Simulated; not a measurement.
TlBr built on the rocksalt prototype at its r2SCAN geometry, run in a plane-wave code at 4 levels of theory. Values at 0 K without nuclear motion; spin polarisation is off, and the phase may be a hypothetical one.

The r2SCAN input:
```yaml
crystal:
  lattice:
    - [0.0, 3.3407209508, 3.3407209508]
    - [3.3407209508, 0.0, 3.3407209508]
    - [3.3407209508, 3.3407209508, 0.0]
  atoms:
    - { symbol: Tl, position: [0.0, 0.0, 0.0] }
    - { symbol: Br, position: [0.5, 0.5, 0.5] }
kpoints:
  mp_grid: { grid: [6, 6, 6] }
  band_path:
    path:
      - [0.0, 0.0, 0.0]
      - [0.5, 0.0, 0.5]
      - [0.625, 0.25, 0.625]
      - [0.375, 0.375, 0.75]
      - [0.5, 0.5, 0.5]
      - [0.5, 0.25, 0.75]
      - [0.0, 0.0, 0.5]
    npoints: 1
hamiltonian:
  xc: r2scan
scf:
  occupations: { method: fixed }
  n_extra_bands: 4
output:
  forces: true
  stress: true
  eigenvalues: true
```

Main results, then, where recorded, the levels near the gap in eV from the Fermi energy (columns number the bands from 0), one row a point of the path (Γ, X, U, K, L, W, L):
```
Crystal: 2 atoms, lattice volume = 74.568 Å³
Symmetry: 48 space group operations
Space group: Fm-3m (ITA 225)
```
```
Basis set: ecut = 500 eV, 1917 PW (Γ)
k-points: 16 of 216
SCF converged after 6 iterations
Free energy (F): -14253.385435 eV
Fermi energy:    3.379102 eV
--- Stress (GPa, compression-positive) ---
        0.026123       0.000000       0.000000
        0.000000       0.026123       0.000000
        0.000000       0.000000       0.026123
  P = ⅓ Tr σ = 0.0261 GPa (0.261 kbar)
```
```tsv
band_5	band_6	band_7	band_8	band_9	band_10	band_11	band_12
-10.350	-4.109	-1.706	-1.706	-1.706	6.655	6.655	6.655
-10.248	-3.830	-3.045	-2.223	-2.223	5.563	6.146	6.389
-10.277	-4.445	-2.822	-1.980	-1.361	4.507	5.415	5.579
-10.277	-4.445	-2.822	-1.980	-1.361	4.507	5.415	5.579
-10.336	-5.185	-1.559	-1.559	0.000	2.504	4.579	4.579
-10.269	-4.379	-2.649	-2.649	-0.884	4.334	5.384	5.384
-10.336	-5.185	-1.559	-1.559	0.000	2.504	4.579	4.579
```

The r2SCAN gap is direct at L: 2.50 eV.

Q: In the first input these blocks are replaced (the band path and keys that only write files left aside):
```yaml
kpoints:
  mp_grid: { grid: [4, 4, 4] }
hamiltonian:
  xc: r2scanh
```
What comes out?

A:
```
Basis set: ecut = 500 eV, 1917 PW (Γ)
k-points: 8 of 64
hybrid outer 1: dexx = +2.378e-4 eV, tail = 4.92e-7 eV
hybrid outer 2: dexx = +6.129e-9 eV, tail = 1.67e-8 eV, Δε = 2.50e-4 eV
hybrid SCF converged: 2 outer / 7 inner (+2 warm-up)
Free energy (F): -14252.101744 eV
Fermi energy:    3.085951 eV
--- Stress (GPa, compression-positive) ---
        0.107528       0.000000       0.000000
        0.000000       0.107528       0.000000
        0.000000       0.000000       0.107528
  P = ⅓ Tr σ = 0.1075 GPa (1.075 kbar)
```
```tsv
band_5	band_6	band_7	band_8	band_9	band_10	band_11	band_12
-10.880	-4.206	-1.836	-1.836	-1.836	7.277	7.277	7.277
-10.772	-3.920	-3.217	-2.369	-2.369	6.141	6.653	6.998
-10.802	-4.595	-2.985	-2.119	-1.433	5.043	5.982	6.157
-10.802	-4.595	-2.985	-2.119	-1.433	5.043	5.982	6.157
-10.862	-5.382	-1.684	-1.684	0.000	2.989	5.120	5.120
-10.794	-4.521	-2.808	-2.808	-0.947	4.871	5.946	5.946
-10.862	-5.382	-1.684	-1.684	0.000	2.989	5.120	5.120
```
The r2SCANh gap is direct at L: 2.99 eV. The mean stress, +0.1 GPa, is small, and the program warns that its thresholds are loose for a hybrid's stress.

Q: In the first input these blocks are replaced (the band path and keys that only write files left aside):
```yaml
kpoints:
  mp_grid: { grid: [4, 4, 4] }
hamiltonian:
  xc: hse06
```
What comes out?

A:
```
Basis set: ecut = 420 eV, 1459 PW (Γ)
k-points: 8 of 64
Exchange kernel: α = 0.2500, screened, ω = 0.2079 Å⁻¹, Wigner–Seitz truncation, v(0) = 1041.8307 eV·Å³, q-mesh 4×4×4
hybrid outer 1: dexx = +4.554e-3 eV, tail = 1.13e-5 eV
hybrid outer 2: dexx = +2.178e-7 eV, tail = 4.96e-9 eV, Δε = 1.28e-3 eV
hybrid SCF converged: 2 outer / 9 inner (+2 warm-up)
Free energy (F): -14234.465671 eV
Fermi energy:    3.202991 eV
--- Stress (GPa, compression-positive) ---
        0.647466       0.000000       0.000000
        0.000000       0.647466       0.000000
        0.000000       0.000000       0.647466
  P = ⅓ Tr σ = 0.6475 GPa (6.475 kbar)
```
```tsv
band_5	band_6	band_7	band_8	band_9	band_10	band_11	band_12
-11.373	-4.282	-1.954	-1.954	-1.954	7.177	7.177	7.177
-11.259	-3.984	-3.357	-2.501	-2.501	6.068	6.593	6.893
-11.291	-4.717	-3.125	-2.244	-1.494	4.928	5.911	6.019
-11.291	-4.717	-3.125	-2.244	-1.494	4.928	5.911	6.019
-11.345	-5.545	-1.803	-1.803	0.000	2.863	4.963	4.963
-11.283	-4.637	-2.944	-2.944	-1.007	4.707	5.872	5.872
-11.345	-5.545	-1.803	-1.803	0.000	2.863	4.963	4.963
```
The HSE06 gap is direct at L: 2.86 eV. The mean pressure is +0.6 GPa (compression positive), so HSE06 would enlarge the cell's volume. (The program warns that its thresholds are loose for a hybrid's stress.)

DDH-PBE0. Against the first input these blocks differ (the band path and keys that only write files left aside):
```yaml
crystal:
  host: atoms
kpoints:
  mp_grid: { grid: [4, 4, 4] }
hamiltonian:
  xc:
    exchange: pbe
    correlation: pbe
    exx: { coeff: inverse_dielectric }
```

```
ε∞ on k-mesh 4×4×4 of a primitive cell: xx 4.8458, yy 4.8458, zz 4.8458; 3/Tr ε∞, of that cell with its empty space = 0.20636584272633413
Basis set: ecut = 420 eV, 1459 PW (Γ)
k-points: 8 of 64
hybrid outer 1: dexx = +3.967e-3 eV, tail = 1.13e-5 eV
hybrid outer 2: dexx = +2.012e-7 eV, tail = 2.55e-8 eV, Δε = 2.01e-3 eV
hybrid SCF converged: 2 outer / 8 inner (+2 warm-up)
Free energy (F): -14230.978157 eV
Fermi energy:    3.004646 eV
--- Stress (GPa, compression-positive) ---
        0.632173       0.000000       0.000000
        0.000000       0.632173       0.000000
        0.000000       0.000000       0.632173
  P = ⅓ Tr σ = 0.6322 GPa (6.322 kbar)
```
```tsv
band_5	band_6	band_7	band_8	band_9	band_10	band_11	band_12
-11.189	-4.330	-1.933	-1.933	-1.933	7.592	7.592	7.592
-11.077	-4.025	-3.354	-2.486	-2.486	6.505	7.022	7.315
-11.109	-4.731	-3.114	-2.225	-1.501	5.358	6.343	6.444
-11.109	-4.731	-3.114	-2.225	-1.501	5.358	6.343	6.444
-11.162	-5.544	-1.770	-1.770	0.000	3.277	5.379	5.379
-11.101	-4.653	-2.936	-2.936	-0.994	5.119	6.308	6.308
-11.162	-5.544	-1.770	-1.770	0.000	3.277	5.379	5.379
```

With DDH-PBE0 the gap is 3.28 eV and direct, at L. At this geometry DDH-PBE0 finds +0.6 GPa, compression counted positive: its own equilibrium volume is larger. The stress of a hybrid is loosely converged here.

The hybrids run on coarser meshes, which limits their stresses and small splittings of levels.

Totals of different functionals can't be compared.

Spin-orbit coupling is left out; in compounds of Pb, Bi, Tl or Hg it can lower a gap by up to about 1 eV, split its edges or invert the bands.

The meshes of the hybrids are coarse, so their gaps aren't converged to the digits shown.

Time and hardware: 8 timed runs behind this (inputs of 2 atoms) took 1.5 to 35 s of wall time each (median 14 s), on 2 threads of Arm Neoverse V1. Of these: PBE band structure, 1.5 s; r2SCAN single point, 2.3 s; r2SCAN relaxation, 6.9 s; PBE relaxation, 7.7 s; HSE06 single point, 25 s; r2SCANh single point, 33 s. Launch command: `dft run input.yaml --threads 2 --pin off --max-ram 2211MiB --backend cpu --events-out ev --progress --plain --runs-dir out`. This isn't a like-for-like benchmark. The machines were shared, and the program was a development build.
